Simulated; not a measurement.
An ordered 6-atom cell of SrMg2Se3 on the rocksalt lattice (I4/mmm), relaxed with r2SCAN. Space group I4/mmm (No. 139), tetragonal; a = 4.153 Å, c = 16.984 Å in the conventional setting, 24.41 Å³ an atom. Around Mg lie 6 Se at 2.62–2.94 Å; around Se lie 5 Mg at 2.62–2.94 Å and 1 Sr at 2.99 Å; around Se lie 2 Mg at 2.88 Å and 4 Sr at 2.94 Å; around Sr lie 6 Se at 2.94–2.99 Å.

```
CELL_PARAMETERS angstrom
-2.07665 2.07665 8.49179
2.07665 -2.07665 8.49179
2.07665 2.07665 -8.49179
ATOMIC_POSITIONS crystal
Mg 0.83048 0.83048 0.00000
Se 0.67603 0.67603 0.00000
Mg 0.16952 0.16952 0.00000
Se 0.00000 0.00000 0.00000
Sr 0.50000 0.50000 0.00000
Se 0.32397 0.32397 0.00000
```

4 runs of a plane-wave code on this cell differ in the functional (and in the settings that go with it). Levels are in eV from each run's valence top; v1 is the last filled band, c1 the first empty one.

Run A, mean stress -0.2 GPa (compression positive):
```tsv
point	v4	v3	v2	v1	c1	c2
Γ	-0.88	-0.42	0.00	0.00	3.13	3.94
X	-2.14	-1.57	-1.53	-1.04	3.62	4.47
P	-1.94	-1.76	-1.25	-1.25	3.78	4.89
```

Run B, mean stress 0.0 GPa (compression positive):
```tsv
point	v4	v3	v2	v1	c1	c2
Γ	-0.77	-0.38	0.00	0.00	2.37	2.87
X	-1.95	-1.42	-1.32	-0.91	2.73	3.43
P	-1.78	-1.57	-1.09	-1.09	2.88	3.81
```

Run C, mean stress -0.2 GPa (compression positive):
```tsv
point	v4	v3	v2	v1	c1	c2
Γ	-0.86	-0.41	0.00	0.00	2.49	3.26
X	-2.09	-1.54	-1.49	-1.01	2.94	3.80
P	-1.90	-1.73	-1.22	-1.22	3.10	4.21
```

Run D, mean stress +0.8 GPa (compression positive):
```tsv
point	v4	v3	v2	v1	c1	c2
Γ	-0.76	-0.40	0.00	0.00	1.61	2.41
X	-1.95	-1.41	-1.30	-0.89	2.09	2.94
P	-1.76	-1.61	-1.08	-1.08	2.26	3.32
```

Question: Match the runs to PBE, r2SCAN, HSE06, PBE0.

Answer: A is PBE0, B is r2SCAN, C is HSE06, D is PBE. In order of the gap: PBE 1.61, r2SCAN 2.37, HSE06 2.49, PBE0 3.13 eV.

Note: simulated data, non-magnetic, for a generated structure that need not be the stable one.

Spin-orbit coupling is left out.

The program warns that its thresholds are loose for a hybrid's stress.
